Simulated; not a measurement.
The calculation used an electronic-structure code, DFT PBE, scalar-relativistic, plane waves, PAW, and for the lanthanide a 4f-in-core norm-conserving potential. All cells share a 660 eV cutoff and Γ-centred k meshes spaced about 0.3 Å⁻¹ or finer (0.25 for metals, 2π included). No spin polarisation.

All energies are static (0 K, no zero-point motion).

Two relaxed structures of Nd2CdC2:

1.

```
CELL_PARAMETERS angstrom
4.16319 0.00000 0.00000
0.00000 4.16319 0.00000
0.00000 0.00000 6.42478
ATOMIC_POSITIONS crystal
Nd 0.50000 0.50000 0.00000
Nd 0.00000 0.00000 0.50000
Cd 0.00000 0.00000 0.00000
C 0.50000 0.50000 0.39897
C 0.50000 0.50000 0.60103
```

2.

```
CELL_PARAMETERS angstrom
7.23241 0.00000 0.00000
0.00000 7.23241 0.00000
0.00000 0.00000 3.54784
ATOMIC_POSITIONS crystal
Nd 0.80892 0.30892 0.50000
Nd 0.69108 0.80892 0.50000
Nd 0.19108 0.69108 0.50000
Nd 0.30892 0.19108 0.50000
Cd 0.50000 0.50000 0.00000
Cd 0.00000 0.00000 0.00000
C 0.43298 0.93298 0.00000
C 0.93298 0.56702 0.00000
C 0.06702 0.43298 0.00000
C 0.56702 0.06702 0.00000
```

Question: Which is lower in energy, and by how much?

Answer: Cell 2 is lower, by 74 meV/atom. Cell 1 has space group P4/mmm (No. 123), 22.3 Å³/atom and no gap on its mesh; cell 2 has space group P4/mbm (No. 127), 18.6 Å³/atom and no gap. Counting C atoms around Cd and Nd (those within 1.25 times the shortest such distance or 1.15 times the sum of covalent radii, 1.27 where that leaves under three; a plus sign parts nearer from farther groups; the shortest distance is added where it exceeds 1.18 times the sum of covalent radii; a slash parts the counts of unlike sites), cell 1 has Nd 2/8, Cd 8+8 from 3.9 Å and cell 2 has Nd 4+2, Cd 4 from 3.2 Å. Cell 1 and cell 2 both hold C–C pairs. The denser one is the lower, and pressure would at first widen the difference. In cell 1, Nd on its first site has 2 C at 2.56 Å and 4 Cd at 2.94 Å; Cd has 4 Nd at 2.94 Å and 2 Nd at 3.21 Å; around C lie 1 C at 1.30 Å, 1 Nd at 2.56 Å and 4 Nd at 3.01 Å; 1 more site not described. In cell 2, Nd has 4 C at 2.73 Å, 2 C at 3.04 Å and 4 Cd at 3.17 Å; around Cd lie 4 C at 3.17 Å, 8 Nd at 3.17 Å and 2 Cd at 3.55 Å; around C lie 1 C at 1.37 Å, 4 Nd at 2.73 Å, 2 Nd at 3.04 Å and 2 Cd at 3.17 Å. Both come from trial cells of a structure search, whose lowest cell (P2_1, 19.9 Å³/atom) lies 62 meV/atom below the lower of the two.

With atoms moved at random, cell 2 (by 62 meV/atom) fell into a lower structure. Cell 1 had no clear such test and can be a saddle point. Some types were kept out of the candidates beforehand, so the set may lack a known form.

The lanthanide is trivalent by construction, without f bands, f moments or other valences.

Wall times, where recorded: PBE cell relaxation (3 runs, 5 to 10 atoms), 5.4 to 11 min each on 1 to 4 threads; PBE phonon run, 13 min on 3 threads. They ran on Arm Neoverse V2. Launch command of the longest: `dft run input.yaml --threads 3 --pin off --max-ram 8448MiB --backend cpu --events-out ev --progress --plain --runs-dir out`. The times give a sense of scale, and aren't a controlled comparison. The hosts were shared, and the program was a development build.
